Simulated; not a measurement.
The cell is NiO2 (1T monolayer); cell and atoms were relaxed with r2SCAN. In-plane lattice: a = 2.774 Å, b = 2.774 Å, γ = 120.0°; thickness between the outer nuclei 1.88 Å. Around Ni lie 6 O at 1.86 Å; around O lie 3 Ni at 1.86 Å.

```yaml
crystal:
  lattice:
    - [2.77351, 0.00000, 0.00000]
    - [-1.38676, 2.40193, 0.00000]
    - [0.00000, 0.00000, 28.15211]
  atoms:
    - { symbol: Ni, position: [0.00000, 0.00000, 0.31969] }
    - { symbol: O, position: [0.33333, 0.66667, 0.35310] }
    - { symbol: O, position: [0.66667, 0.33333, 0.28628] }
```
Two periodic directions, a and b.

The questions ask for values computed with a plane-wave code on this geometry. No spin polarisation. The prototype was imposed, so other structures may be more stable.

Question: What gap does r2SCAN give, and where are the band edges?

Answer: r2SCAN gives an indirect gap of 1.84 eV, from k = (-0.130, 1/8, 0) to Γ–M (0.53 of the way from Γ); the least direct gap is 2.08 eV at Γ–M (0.50 of the way from Γ).

Question: How does the gap change from r2SCAN to LDA (12×12×1)?

Answer: With LDA the valence top lies at k = (-0.130, 1/8, 0) and the conduction bottom at Γ–M (0.53 of the way from Γ), 1.25 eV higher; the smallest vertical gap, at Γ–M (0.50 of the way from Γ), is 1.48 eV. The gap differs by -0.59 eV from r2SCAN's.

Question: How does the gap change from r2SCAN to HSE06 (9×9×1)?

Answer: HSE06 gives an indirect gap of 3.26 eV, from Γ–M (0.44 of the way from Γ) to Γ–M (0.53 of the way from Γ); the least direct gap is 3.29 eV at Γ–M (0.50 of the way from Γ). The gap differs by +1.42 eV from r2SCAN's.

Question: How does the gap change from r2SCAN to PBE0 (9×9×1)?

Answer: The PBE0 gap is indirect, 4.00 eV (Γ–M (0.44 of the way from Γ) to Γ–M (0.53 of the way from Γ)), below the direct gap of 4.03 eV at Γ–M (0.50 of the way from Γ). The gap differs by +2.16 eV from r2SCAN's.

Question: What do these levels agree on?

Answer: Direct and least gap lie within 0.04 eV at some levels, so the kind of gap isn't settled.

Where an edge lies off the special points, it is a point of the mesh or the k point where a search put PBE's edge or least direct gap, reused for the other functionals, whose own edges may lie a little apart.

Coordinates of k points refer to the reciprocal vectors of the primitive cell of the runs.

The meshes of the hybrids are coarse, so their gaps aren't converged to the digits shown.

PBE's own run along the path (1.39 eV) came before the search for the edges and missed one, so it isn't listed. Set aside, since their points miss a band edge that the other levels read or their mesh is too coarse: LC-ωPBE.

Cost: 8 timed runs behind this (inputs of 3 atoms) took 3 to 46 s of wall time each (median 16 s), on 2 threads of AMD EPYC 7R13 (Zen 3), plus one NVIDIA H100 GPU for 5 of the runs. Among them: LDA single point, 3 s on 2 threads; PBE band structure, 3.6 s on 2 threads; r2SCAN single point, 8.7 s on 2 threads; PBE relaxation, 19 s on one NVIDIA H100 GPU, with 2 threads; PBE0 single point, 36 s on one NVIDIA H100 GPU, with 2 threads; HSE06 single point, 46 s on one NVIDIA H100 GPU, with 2 threads. The times give a sense of scale, and aren't a controlled comparison. The hosts were shared with other jobs. The program was a development build.
